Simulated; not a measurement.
MoP:

```
Mo P
1.0
     0.00000    2.65266    2.65266
     2.65266    0.00000    2.65266
     2.65266    2.65266    0.00000
Mo P
1 1
Cartesian
  2.6527 2.6527 2.6527
  0.0000 0.0000 0.0000
```

The cell was built by a generator and needn't be a form met in nature.

```yaml
Program: an electronic-structure code
Task: relaxation of cell and atoms
Functional: HF
Potentials_or_basis: built-in PAW
Cutoff: "420 eV (not typed: the program's choice for these potentials)"
k_mesh: 5 × 5 × 5
Occupations: fermi-dirac, width 0.05 eV
Spin: no spin polarisation
```

At the start: volume 18.67 Å³/atom.

Task: Where does the relaxation end?

Result: It ends after 6 steps and the volume is 15.03 Å³/atom (-19.5 %); space group Fm-3m (No. 225, to 0.05 Å).

Step by step:
| step | energy change (eV) | largest force (eV/Å) | volume (Å³) |
| --- | --- | --- | --- |
| 1 | 0.0000 | 0.0000 | 37.33 |
| 2 | -0.7500 | 0.0000 | 32.13 |
| 3 | -0.8192 | 0.0000 | 29.12 |
| 4 | -0.8399 | 0.0000 | 30.16 |
| 5 | -0.8402 | 0.0000 | 30.05 |
| 6 | -0.8384 | 0.0000 | 30.05 |

Final structure:
```
Mo P
1.0
     0.00000    2.46762    2.46762
     2.46762    0.00000    2.46762
     2.46762    2.46762    0.00000
Mo P
1 1
Direct
  0.50000 0.50000 0.50000
  0.00000 0.00000 0.00000
```

Caveat: the k mesh is coarse (spacing up to 0.41 Å⁻¹), so the values aren't converged, least of all with exact exchange; the volume moved by over 15 %; the plane-wave basis is chosen anew once the cell has moved, so the energies of steps on either side of that aren't comparable; the PAW data sets come from PBE, with cores solved anew for the run's functional, which leaves a small shift of forces and pressure.

Timing: a run of the HF cell relaxation behind this (2 atoms in its input) needed 63 s (wall time) on 2 threads of Arm Neoverse V1, with a peak memory of 0.77 GiB. Command: `dft run input.yaml --threads 2 --pin off --max-ram 5632MiB --backend cpu --events-out ev --progress --plain --runs-dir out`. The host was shared, and the program was a development build.
